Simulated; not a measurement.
**NaF: a single-point run**

Wanted: a converged single-point run for NaF, and a check of what comes out. The structure is shown as the input types it. The cell is built on a prototype (zincblende) and needn't be the phase found in nature.

Computed with an electronic-structure code (density functional or hybrid calculation with the settings of its input, plane waves (as first typed), unless a step's input says otherwise).

3 further runs of the same task are left out: 3 that didn't finish.

## (1) The system as given

Symmetry: F-43m, No. 216, cubic system. Conventional cell: a = 5.063 Å, b = 5.063 Å, c = 5.063 Å, α = 90.00°, β = 90.00°, γ = 90.00°. Na (site symmetry -43m) has 4 F at 2.19 Å as nearest neighbours. Around F (site symmetry -43m) lie 4 Na at 2.19 Å.

Coordinates:

```cif
data_structure
_symmetry_space_group_name_H-M 'F-43m'
_symmetry_Int_Tables_number 216
_cell_length_a 5.0625
_cell_length_b 5.0625
_cell_length_c 5.0625
_cell_angle_alpha 90.000
_cell_angle_beta 90.000
_cell_angle_gamma 90.000
_cell_volume 129.75
loop_
_atom_site_label
_atom_site_type_symbol
_atom_site_symmetry_multiplicity
_atom_site_Wyckoff_symbol
_atom_site_fract_x
_atom_site_fract_y
_atom_site_fract_z
_atom_site_occupancy
Na1 Na 4 a 0.00000 0.00000 0.00000 1
F1 F 4 d 0.25000 0.25000 0.75000 1
```

## (2) The calculation

Contents of input.yaml:

```yaml
crystal:
  lattice:
    - [0.0, 2.5312613679, 2.5312613679]
    - [2.5312613679, 0.0, 2.5312613679]
    - [2.5312613679, 2.5312613679, 0.0]
  atoms:
    - { symbol: Na, position: [0.0, 0.0, 0.0] }
    - { symbol: F, position: [0.25, 0.25, 0.25] }
kpoints:
  mp_grid: { grid: [6, 6, 6] }
hamiltonian:
  xc: pbe
scf:
  occupations: { method: gaussian, width: 1.5 }
  n_extra_bands: 4
output:
  forces: true
  stress: true
  eigenvalues: true
```

Run with:

```console
> dft run input.yaml --threads 4 --pin off --max-ram 3686MiB --backend cpu --events-out ev --progress --plain --runs-dir out
```

What happens when this is run?

The run converged and reported no error. Convergence says nothing about whether the input makes sense.

The suspect setting: scf.occupations.method is gaussian; scf.occupations.width is 1.5. Occupations are smeared over electronvolts, wider than many features of the bands.

To check: delete scf.occupations.width (the default then holds) and set scf.occupations.method to fixed.

Time and hardware: of two timed runs behind this (inputs of 2 atoms), the shorter needed 0.27 s of wall time and the longer 0.29 s, on 4 threads (processor not recorded). Of these: PBE single point, 0.27 s. The program was a development build.
